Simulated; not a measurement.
MgZn3Te4, ordered on the wurtzite lattice (P3m1) with 8 atoms a cell, relaxed with r2SCAN. The symmetry is P3m1 (No. 156, trigonal); a = 4.368 Å, c = 14.453 Å in the conventional setting, 29.85 Å³ an atom. Mg is surrounded by 4 Te at 2.74–2.80 Å; Zn is surrounded by 4 Te at 2.66–2.67 Å; Zn is surrounded by 4 Te at 2.65–2.67 Å; Te is surrounded by 3 Zn at 2.67 Å and 1 Mg at 2.80 Å; Te is surrounded by 4 Zn at 2.66–2.67 Å; Te is surrounded by 4 Zn at 2.65–2.67 Å; Te is surrounded by 1 Zn at 2.65 Å and 3 Mg at 2.74 Å.

```
Mg Zn Te
1.0
     4.36801    0.00000    0.00000
    -2.18400    3.78280    0.00000
     0.00000    0.00000   14.45310
Mg Zn Te
1 3 4
Direct
  0.33333 0.66667 0.00135
  0.33333 0.66667 0.50040
  0.66667 0.33333 0.25657
  0.66667 0.33333 0.74425
  0.33333 0.66667 0.19543
  0.33333 0.66667 0.68416
  0.66667 0.33333 0.44017
  0.66667 0.33333 0.92766
```

4 runs of a plane-wave code on this cell differ in the functional (and in the settings that go with it). Levels are in eV from each run's valence top; v1 is the last filled band, c1 the first empty one.

Run A, mean stress +0.5 GPa (compression positive):
```
point     v5     v3     v1    c1    c2    c3
    Γ  -0.40  -0.15   0.00  2.26  2.61  3.03
    M  -1.63  -1.53  -0.85  2.94  2.98  3.38
    K  -2.28  -2.12  -1.26  3.68  3.75  4.06
    A  -0.70  -0.24  -0.07  2.57  2.80  3.06
```

Run B, mean stress +1.2 GPa (compression positive):
```
point     v5     v3     v1    c1    c2    c3
    Γ  -0.37  -0.14   0.00  1.30  1.71  2.10
    M  -1.53  -1.43  -0.78  2.13  2.20  2.55
    K  -2.13  -1.96  -1.18  2.80  3.05  3.19
    A  -0.65  -0.22  -0.06  1.68  1.89  2.09
```

Run C, mean stress +0.4 GPa (compression positive):
```
point     v5     v3     v1    c1    c2    c3
    Γ  -0.41  -0.15   0.00  2.87  3.25  3.67
    M  -1.66  -1.56  -0.87  3.58  3.63  4.03
    K  -2.34  -2.18  -1.29  4.33  4.40  4.72
    A  -0.72  -0.25  -0.07  3.21  3.43  3.69
```

Run D, mean stress 0.0 GPa (compression positive):
```
point     v5     v3     v1    c1    c2    c3
    Γ  -0.38  -0.15   0.00  1.84  2.17  2.56
    M  -1.57  -1.46  -0.81  2.48  2.52  2.94
    K  -2.18  -2.01  -1.22  3.21  3.33  3.64
    A  -0.68  -0.23  -0.06  2.11  2.34  2.60
```

Q: Match the runs to PBE, r2SCAN, HSE06, PBE0.

A: A is HSE06, B is PBE, C is PBE0, D is r2SCAN. In order of the gap: PBE 1.30, r2SCAN 1.84, HSE06 2.26, PBE0 2.87 eV. The stress vanishes for r2SCAN, which relaxed the cell.

Spin-unpolarised throughout. Whether this structure exists isn't addressed.

Spin-orbit coupling is left out, which matters wherever the heavy atoms make up the band edges.

The program warns that its thresholds are loose for a hybrid's stress.

The meshes of the hybrids are coarse, so their gaps aren't converged to the digits shown.

Wall times with 8 atoms in the input: PBE relaxation, 49 s; PBE band structure, 65 s; r2SCAN single point, 75 s; r2SCAN relaxation, 2 min; PBE0 single point, 11 min; HSE06 single point, 11 min. They ran on 4 threads of Arm Neoverse N1. Launch command: `dft run input.yaml --threads 4 --pin off --max-ram 5529MiB --backend cpu --events-out ev --progress --plain --runs-dir out`. The times give a sense of scale, and aren't a controlled comparison. The hosts were shared with other jobs. The program was a development build.
